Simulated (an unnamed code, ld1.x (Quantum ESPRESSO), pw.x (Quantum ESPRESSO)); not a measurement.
## Os: does the PAW potential hold in the solid?

```json
{
  "Element": "osmium (Os)",
  "Generator": "ld1.x (Quantum ESPRESSO) 7.5",
  "Type": "PAW",
  "Functional": "PBE",
  "Relativity": "scalar-relativistic",
  "Frozen core": "[Xe] 4f14",
  "Valence charge": "8",
  "Reference configuration": "5d6 6s2 6p0",
  "Partial waves": "6s (bound): rcut 2.15, rcutus 2.95 bohr; 6s channel at 0.15 Ry: rcut 2.15, rcutus 2.95 bohr; 6p (bound, empty): rcut 2.20, rcutus 2.90 bohr; 6p channel at 4.75 Ry: rcut 2.20, rcutus 2.90 bohr; 5d (bound): rcut 1.50, rcutus 1.65 bohr; 5d channel at 0.6 Ry: rcut 1.50, rcutus 1.65 bohr",
  "Local potential": "all-electron potential smoothed inside 1.80 bohr (lloc = -2)",
  "Core correction": "none",
  "Augmentation charge": "PSQ, inside the norm-conserving radii"
}
```

Atomic tests: cutoffs needed: 40 Ry and 60 Ry (the cutoffs (Ry, on a coarse ladder) from which the occupation-weighted sum of valence levels, in a spherical-Bessel basis at the reference potential, stays within 10 and 1 mRy of its value at 400 Ry); ghost test: no extra level below or beside the all-electron valence levels (s, p, d, f tested) (spherical-Bessel basis up to 400 Ry, 20 bohr box); configuration tests: 1 of 7 tests not solved or not reliable.

Crystal test: fcc Os in pw.x 7.5, no spin, 15³ k-points, Fermi–Dirac smearing 0.01 Ry, cutoffs 75/600 Ry. The reference is all-electron LAPW (unnamed code) with the same functional, mesh and smearing; V0 and B0 come from Birch–Murnaghan fits to the pressures at five volumes. Errors are pseudo minus all-electron; Δ is the rms difference of the E(V) curves that follow from these fits, minima aligned, over ±6 % about the mean V0. Mesh and smearing are coarse, so the numbers serve the comparison and aren't converged zero-temperature values; the lattice is a test structure that the element need not adopt.

```json
{"V (Å³/atom)": "13.607", "P all-electron (GPa)": "22.98", "P pseudo (GPa)": "24.86"}
{"V (Å³/atom)": "13.965", "P all-electron (GPa)": "10.88", "P pseudo (GPa)": "12.37"}
{"V (Å³/atom)": "14.323", "P all-electron (GPa)": "0.41", "P pseudo (GPa)": "1.58"}
{"V (Å³/atom)": "14.681", "P all-electron (GPa)": "-8.65", "P pseudo (GPa)": "-7.72"}
{"V (Å³/atom)": "15.039", "P all-electron (GPa)": "-16.48", "P pseudo (GPa)": "-15.74"}
```

All-electron: a0 = 3.856 Å (V0 = 14.34 Å³/atom), B0 = 387.2 GPa.

Pseudopotential: mean pressure error (GPa): +1.24; a0 (Å): 3.860; a0 error (%): +0.10; B0 error (%): +1.3; Δ (meV/atom): 3.8. The largest radius (2.95 bohr) exceeds half the bond length (2.58 bohr), so the spheres overlap, which is one possible source of error among others. Atomic configuration tests: 1 of 7 tests not solved or not reliable. The logarithmic derivative shows an extra or strongly shifted pseudo pole above the reference energy (s near 1.03 Ry).

**Question.** At the middle volume, how do free energy and pressure move when the wave cutoff is lowered (ecutrho held at 600 Ry)?

**Answer.**

```json
{"cutoff (Ry)": "34", "shift of F (meV/atom)": "+202.4", "shift of P (GPa)": "-16.60"}
{"cutoff (Ry)": "45", "shift of F (meV/atom)": "+19.3", "shift of P (GPa)": "-0.18"}
{"cutoff (Ry)": "60", "shift of F (meV/atom)": "+7.1", "shift of P (GPa)": "-0.50"}
```

Input at the middle volume:

```
&control
  calculation='scf', prefix='x', pseudo_dir='./', outdir='./tmp', tstress=.true., disk_io='none'
/
&system
  ibrav=0, nat=1, ntyp=1, ecutwfc=75, ecutrho=600, nbnd=11,
  occupations='smearing', smearing='fd', degauss=0.01
/
&electrons
  conv_thr=1e-09, mixing_beta=0.4, electron_maxstep=70
/
ATOMIC_SPECIES
Os 1.0 Os.UPF
CELL_PARAMETERS angstrom
  0.00000000 1.92753083 1.92753083
  1.92753083 0.00000000 1.92753083
  1.92753083 1.92753083 0.00000000
ATOMIC_POSITIONS crystal
Os 0.0000 0.0000 0.0000
K_POINTS automatic
15 15 15 0 0 0
```

```bash
pw.x < Os.scf.in > Os.scf.out
```

Lines of the output:

```
Message from routine setup:
     using ibrav=0 with symmetry is DISCOURAGED, use correct ibrav instead
     lattice parameter (alat)  =       5.1513  a.u.
     unit-cell volume          =      96.6564 (a.u.)^3
     number of electrons       =         8.00
     number of Kohn-Sham states=           11
     kinetic-energy cutoff     =      75.0000  Ry
     charge density cutoff     =     600.0000  Ry
     scf convergence threshold =      1.0E-09
     Exchange-correlation= SLA  PW   PBX  PBC
     number of k points=   120  Fermi-Dirac smearing, width (Ry)=  0.0100
     iteration #  1     ecut=    75.00 Ry     beta= 0.40
     total energy              =    -697.72458986 Ry
     estimated scf accuracy    <       0.02173508 Ry
     iteration #  2     ecut=    75.00 Ry     beta= 0.40
     total energy              =    -697.72695945 Ry
     estimated scf accuracy    <       0.00380130 Ry
     iteration #  3     ecut=    75.00 Ry     beta= 0.40
     total energy              =    -697.72761481 Ry
     estimated scf accuracy    <       0.00046150 Ry
     iteration #  4     ecut=    75.00 Ry     beta= 0.40
     total energy              =    -697.72766106 Ry
     estimated scf accuracy    <       0.00000626 Ry
     iteration #  5     ecut=    75.00 Ry     beta= 0.40
     total energy              =    -697.72766273 Ry
     estimated scf accuracy    <       0.00000030 Ry
     iteration #  6     ecut=    75.00 Ry     beta= 0.40
     total energy              =    -697.72766290 Ry
     estimated scf accuracy    <       0.00000009 Ry
     iteration #  7     ecut=    75.00 Ry     beta= 0.40
     the Fermi energy is    18.5218 ev
!    total energy              =    -697.72766292 Ry
     estimated scf accuracy    <          4.0E-10 Ry
     smearing contrib. (-TS)   =      -0.00324486 Ry
     The total energy is F=E-TS. E is the sum of the following terms:
     one-electron contribution =      18.61140501 Ry
     hartree contribution      =       1.08690099 Ry
     xc contribution           =      -6.33365300 Ry
     ewald contribution        =     -40.27875642 Ry
     one-center paw contrib.   =    -670.81031464 Ry
     convergence has been achieved in   7 iterations
          total   stress  (Ry/bohr**3)                   (kbar)     P=       15.84
     Message from routine punch:
     Nothing written, as per user request (disk_io='none')
```

The run at the middle volume (120 k-points, 7 iterations) took about 22 s on one core of a shared host (Neoverse-V2, 192 threads, 1485 GiB, load 121).
